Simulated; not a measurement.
Trial structure of Te2Br, not yet relaxed:

```
CELL_PARAMETERS angstrom
0.00000 3.95875 3.95875
3.95875 0.00000 3.95875
3.95875 3.95875 0.00000
ATOMIC_POSITIONS crystal
Te 0.00000 0.00000 0.00000
Te 0.25000 0.25000 0.25000
Br 0.75000 0.75000 0.75000
```

Computed with DFT PBE, scalar-relativistic, plane waves, PAW. Settings: cutoff 420 eV, Γ-centred mesh 4×4×4 on the computed 3-atom cell, Gaussian smearing of 0.10 eV; no spin polarisation.

Formation energies are uncorrected and refer to the elements' standard structures at the same level. The references include crystalline Br.

**Question.** What does a single point on this coarse mesh give?

**Answer.** The pressure is -4.2 GPa (it wants to contract), the largest force is 0.00 eV/Å (symmetry fixes the atoms), and the energy is +0.37 eV/atom against the elements. The shortest distance is 3.43 Å.

**Question.** How much does it gain on relaxing, and where does it end?

**Answer.** Relaxing gains about 0.15 eV/atom (the start's value is from the coarse mesh, so the gain is rough) in 8 ionic steps and ends at +0.22 eV/atom on the finer mesh. The symmetry stays F-43m (No. 216). The volume per atom shrinks by 17.7 %, from 41.4 to 34.0 Å³. The shortest distance goes from 3.43 Å (Te–Br and Te–Te) to 3.21 Å (Te–Br and Te–Te). Conventional cell: a = 7.418 Å. Te on its first site has 4 Br at 3.21 Å and 4 Te at 3.21 Å; Te on its second site has 4 Te at 3.21 Å and 6 Br at 3.71 Å; Br is surrounded by 4 Te at 3.21 Å and 6 Te at 3.71 Å.

The last run used a 12×12×12 mesh for its 3-atom cell and Gaussian smearing of 0.10 eV. Spin–orbit coupling, which can matter for Te, is left out. An odd number of electrons in the primitive cell allows no gap without spin; a larger cell or a magnetic state could open one. The cell is a metal run without spin; a magnetic state may lie lower. The reference forms of Br and Te are held partly by dispersion forces, which this level lacks. The relaxation can't lower the symmetry of the start. A structure relaxed within its symmetry needn't be a true minimum.

Wall time of the runs with 3 atoms in the input, where recorded: PBE single point, 1 s; PBE cell relaxation (2 runs), 5.6 to 18 s each. They ran on one thread of AMD EPYC 9R45 (Zen 5). Launch command: `dft run input.yaml --threads 1 --pin off --max-ram 2048MiB --backend cpu --events-out ev --progress --plain --runs-dir out`. The times give a sense of scale, and aren't a controlled comparison. The hosts were shared, so the times are rough. The program was a development build.
